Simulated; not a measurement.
## Ta started on a B site in zincblende BN, 64 atoms, charge −1

All numbers come from an electronic-structure code (PAW, plane waves, no spin–orbit coupling) at the single k point (¼, ¼, ¼) without its symmetry partners. The atoms were relaxed with PBEsol in a fixed cell; other functionals are single points on those atoms unless said otherwise. The valence top and gap of the host come from its small cell on a dense mesh, with the band extrema sought between the mesh points, lined up by the mean potential, PBEsol gap 4.30 eV, HSE06 gap 5.80 eV. The charge correction uses an assumed dielectric constant of 7.1.

Cell: a = 7.212 Å, b = 7.212 Å, c = 7.212 Å, α = 90.00°, β = 90.00°, γ = 90.00°.

Nearest atoms after relaxation, from the placed atom (for vacancies from the middle of the vacant sites): N at 1.85 Å, N at 1.86 Å, N at 1.98 Å, N at 1.98 Å, B at 2.45 Å, B at 2.46 Å, B at 2.46 Å, B at 2.46 Å.

Chemical potentials μ are those of reference phases of the elements at zero temperature by the same functional (the usual solids, diamond for C, grey Sn, and the molecules H2, N2, O2, F2, Cl2, Br2 and S8).

| functional | E(defect) − E(host) − Σ nμ + q·E_VBM (eV) | monopole (eV) | alignment (eV) | formation energy at E_F = VBM (eV) | moment (μB) | wall time, shared host |
| --- | --- | --- | --- | --- | --- | --- |
| PBEsol | 17.25 | 0.40 | -0.64 | 17.01 | 1.0 | 12 s on NVIDIA GB200 (relaxation) |
| HSE06 | 18.71 | 0.40 | -0.62 | 18.49 | 1.0 | 9.3 s on NVIDIA GB200 |

(1) How does the monopole term follow by hand for this cubic cell?

HSE06 one-electron levels near the gap (the ten most localised at most), from the host's valence top, not corrected for the charge's images:

```tsv
level (eV)	spin	filling	atoms sharing it	element of the atom with most weight
0.00	up	1.00	16.2	N
0.03	down	1.00	15.2	N
4.72	up	1.00	4.9	Ta
4.91	up	1.00	3.5	Ta
5.11	down	1.00	6.3	Ta
```

The charge may sit partly in a band of the host, at the cell's one k point and not at the band edge; then the formation energy is too high and the charge correction doesn't apply as it stands.

All elements are taken at their own reference at once; growth conditions shift these energies, within the limits that competing phases set.

One k point and a cell of this size can leave errors of several tenths of an eV in such numbers.

Answers

(1) q²·α·e²/(4πε₀)/(2εL) with the Madelung constant α = 2.837 and e²/4πε₀ = 14.40 eV·Å: 1 × 2.837 × 14.40 / (2 × 7.1 × 7.212) = 0.40 eV.
